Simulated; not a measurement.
Input

```yaml
crystal:
  lattice:
    - [3.3280716152, 0.0, 0.0]
    - [-1.6640358076, 2.8821945644, 0.0]
    - [0.0, 0.0, 5.2121495536]
  atoms:
    - { symbol: Sc, position: [0.3333333333, 0.6666666667, 0.25] }
    - { symbol: Sc, position: [0.6666666667, 0.3333333333, 0.75] }
hamiltonian:
  xc: r2scan
  pseudopotentials:
    kind: paw
    paw:
      Sc: "pseudopotentials/Sc.paw"
basis:
  ecutwfc: 500
  fft_grid_basis: typed
kpoints:
  mp_grid: { grid: [11, 11, 6], shift: [0, 0, 0] }
magnetization:
  spin_polarized: false
scf:
  occupations: { method: fermi_dirac, width: 0.6 }
  lower_state_search: "off"
output:
  stress: true
```

and its output:

```
band count auto-derived: 21 (N_el = 22.0; filled up to band 11; 15 by the electrons, moments and atoms)
Engine: dft, aarch64-unknown-linux-gnu
Pseudopotentials: kind: paw
Pseudopotential: Sc, paw, valence charge 11, recommended cutoff 500 eV (meta_gga) 
Functional definition: r2SCAN
  parameter k0 = 0.174
  parameter k1 = 0.065
  parameter a1 = 4.9479
  exchange = r2scan_x(k0 = k0, k1 = k1, a1 = a1)
  correlation = r2scan_c
Crystal: 2 atoms, lattice volume = 49.996 Å³
Basis set: ecut = 500 eV, 1243 PW (Γ), exchange–correlation on 100×100×160 points (64 copies of the dense FFT grid, shifted against one another)
Bands: 21, of which v1, the nominal top of the filled ones, is band 11 counted from 1 (10 counted from 0)
Symmetry: 24 space group operations
Space group: P63/mmc (ITA 194), of the structure as read, at distance tolerance 3.7e-5 Å
k-points: 64 of 726
Non-local potential: Sc, projectors of the file, l = 0: 3, l = 1: 2, l = 2: 3, l = 3: 1
PAW form: soft (Blöchl's): semilocal exchange-correlation on the pseudo side does not see the compensation charge
PAW frozen core: Sc, regenerated for the run's functional (the file was generated under x = pbe(κ = 0.804, μ = 0.2195149727645171), c = pbe(β = 0.06672455060314922))
PAW one-centre angular grid: Sc, 590 points (default); XC on 160 Gauss nodes
Initial density: superposition of atomic densities (neutral atoms: chi_scale 0, normalization atom), corrected by the library's trained network
Initial wavefunctions: pseudopotential atomic-orbital guess
Functional: x = r2scan, c = r2scan; τ floored in thin density (d = 2e-4 eV/Å³)
SCF iter   1: F=-4282.822845 eV  HF=-4282.782228 eV  |F-HF|=4.06e-2  |Δ(HF+E_count)|=         —  Δρ=5.14e-3  dr2=3.60e-3  dr2_τ=7.26e-3  ethr=1.77e-3  ⟨swp⟩=3.8  Hψ=4794  notcnv=0
SCF iter   2: F=-4282.827058 eV  HF=-4282.826386 eV  |F-HF|=6.72e-4  |Δ(HF+E_count)|=   4.42e-2  Δρ=2.80e-3  dr2=1.05e-3  dr2_τ=1.46e-4  ethr=1.64e-5  ⟨swp⟩=2.0  Hψ=3383  notcnv=0
SCF iter   3: F=-4282.827169 eV  HF=-4282.827177 eV  |F-HF|=7.66e-6  |Δ(HF+E_count)|=   7.90e-4  Δρ=4.67e-4  dr2=4.80e-5  dr2_τ=1.18e-5  ethr=4.78e-6  ⟨swp⟩=2.0  Hψ=1841  notcnv=0
SCF iter   4: F=-4282.827187 eV  HF=-4282.827185 eV  |F-HF|=1.99e-6  |Δ(HF+E_count)|=   8.88e-6  Δρ=7.01e-5  dr2=1.72e-6  dr2_τ=2.65e-7  ethr=2.18e-7  ⟨swp⟩=2.1  Hψ=2191  notcnv=0
SCF iter   5: F=-4282.827188 eV  HF=-4282.827188 eV  |F-HF|=1.71e-7  |Δ(HF+E_count)|=   2.63e-6  Δρ=2.13e-5  dr2=1.43e-7  dr2_τ=2.07e-8  ethr=7.84e-9  ⟨swp⟩=2.3  Hψ=2252  notcnv=0
SCF iter   6: F=-4282.827188 eV  HF=-4282.827188 eV  |F-HF|=4.09e-9  |Δ(HF+E_count)|=   1.92e-7  Δρ=3.25e-6  dr2=5.03e-9  dr2_τ=5.07e-10  ethr=4.55e-10  ⟨swp⟩=4.0  Hψ=3624  notcnv=0
SCF 1 converged in 6 iterations: F = -4282.827188 eV  dr2 = 5.03e-9
SCF converged after 6 iterations
Free energy (F): -4282.827188 eV
Harris-Foulkes:  -4282.827188 eV  (|F-HF|=4.09e-9)
Internal energy: -4279.726366 eV  (E = F + TS)
E sigma→0 (E₀):  -4281.276777 eV
Entropy (-TS):   -3.100823 eV (-1550.411 meV/atom)
Fermi energy:    9.195627 eV
--- Per-component energies (eV) ---
  E_band       = -357.891432
  E_kinetic    = 522.112143
  E_local      = -1698.424017  (includes V_loc(G=0)·N_el)
  E_nonlocal   = 165.862459
  E_hartree    = 579.971293
  E_xc         = -199.437290
  E_vxc        = -282.096259  (∫ρ·V_xc dr)
  E_paw        = -1928.724123  (= ΣΔE_a)
  E_vpaw       = -244.032340  (= ΣTr[D̂ρ^β])
  E_aug_tail   = 0.000010  (compensation charges beyond the density's cutoff)
  E_vtau       = 18.746948  (kinetic-family band-sum trace: ∫τ·v_τ [+ j·A + Jᵃ·Aᵃ] dr)
  E_ewald      = -1720.609856
  E_core_change = -0.476984  (= ΣΔE_core)
  E_smearing   = -3.100823  (= −TS)
  E_closure    = 0.000000  (closes the sum)
  Σ components = -4282.827188   (vs F -4282.827188, Δ=0.00e0)
--- Stress (GPa, compression-positive) ---
        2.706883      -0.000000       0.000000
       -0.000000       2.706883       0.000000
        0.000000       0.000000       4.882360
  P = ⅓ Tr σ = 3.4320 GPa (34.320 kbar)
```

Command:

```sh
dft run input.yaml --threads 2 --pin off --max-ram 5120MiB --backend cpu --events-out ev --progress --plain --runs-dir out
```

On 2 threads of Arm Neoverse V2 (shared host) this took about 3.4 s of wall time and 6.5 s of CPU time, with 0.45 GiB at the peak.
